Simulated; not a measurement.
Several faces are cut from this relaxed crystal of LaGa$_{2}$:

```cif
data_structure
_symmetry_space_group_name_H-M 'P6/mmm'
_symmetry_Int_Tables_number 191
_cell_length_a 4.3324
_cell_length_b 4.3324
_cell_length_c 4.4600
_cell_angle_alpha 90.000
_cell_angle_beta 90.000
_cell_angle_gamma 120.000
_cell_volume 72.50
loop_
_atom_site_label
_atom_site_type_symbol
_atom_site_symmetry_multiplicity
_atom_site_Wyckoff_symbol
_atom_site_fract_x
_atom_site_fract_y
_atom_site_fract_z
_atom_site_occupancy
La1 La 1 a 0.00000 0.00000 0.00000 1
Ga1 Ga 2 d 0.33333 0.66667 0.50000 1
```

Miller indices refer to the conventional cell, a = 4.332 Å, b = 4.332 Å, c = 4.460 Å, α = 90.00°, β = 90.00°, γ = 120.00°.

Theory: DFT PBE, scalar-relativistic, plane waves, PAW. Cutoff 420 eV, Γ-centred meshes, Gaussian smearing of 0.10 eV, no spin polarisation.

All atoms of each slab relax at the bulk's in-plane cell, with a dipole correction; γ is the mean of a slab's two faces. Bonds are neighbours within 10 % of the shortest distances in the bulk.

**Question.** Order these faces by relaxed surface energy, lowest first.
A. (101), ending in Ga (12 planes)
B. (100), ending in Ga and La (9 planes)

**Answer.** A (0.87 J/m²), B (1.29 J/m²).

**Question.** What are the details?

**Answer.** 
```csv
face,planes,thickness (Å),area (Å²),cut bonds per Å²,γ as cut (J/m²),γ relaxed (J/m²)
"(100), ending in Ga and La",9,10.0,19.32,0.362,1.42,1.29
"(101), ending in Ga",12,9.6,25.25,0.277,0.96,0.87
```

Faces whose slabs rebuild by over 0.8 Å, distort in their middle or lose their symmetry through the k mesh, and polar cuts of insulators, are left out. Of the terminations computed for a plane the cheapest is shown.

The slabs are thin, so differences under about 0.05 J/m² or 0.1 eV aren't settled, and faces are 1×1 cells, without the reconstructions that some real ones have. Spin-orbit coupling is left out, which matters for the bands of heavy elements. The AlB2 structure is a prototype's; whether LaGa2 takes it wasn't checked. The electron density reaches far into the vacuum, where a semilocal potential decays too fast, so work functions are less certain.

The order follows the density of bonds that each cut crosses: the fewer, the cheaper the face.

The (101) face is clearly cheaper, and it is so before the atoms relax, so the order is set by the cut itself. Per surface cell both cuts sever the same number of Ga–Ga and La–Ga bonds; (101) merely spreads them over a larger area. Yet γ falls by more than the bond density does, so counting bonds isn't the whole explanation.

The rest probably lies in how the broken bonds are shared out. The (101) cut leaves La beneath Ga on both sides, whereas the (100) cut bares a La layer on one side and Ga on the other. La gives up much of its valence charge to the Ga honeycomb network, so stripping it of Ga neighbours on one side should be costly, even with metallic screening. The 1.29 J/m² is therefore an average over two chemically different surfaces and belongs to neither alone. Without a value for the basal (001) face, neither the crystal's equilibrium shape nor its cheapest face follows.

Wall-clock times, where recorded: PBE cell relaxation (2 runs, 3 atoms), 16 to 34 s each; PBE single point (4 runs, 3 to 12 atoms), 4.7 s to 1.7 min each; PBE relaxation (2 runs, 9 to 12 atoms), 3.1 to 15 min each. They ran on 2 to 4 threads of Arm Neoverse V1. Launch command of the longest: `dft run input.yaml --threads 2 --pin off --max-ram 5632MiB --backend cpu --events-out ev --progress --plain --runs-dir out`. This isn't a like-for-like benchmark. The hosts were shared, so the times are rough. The program was a development build.
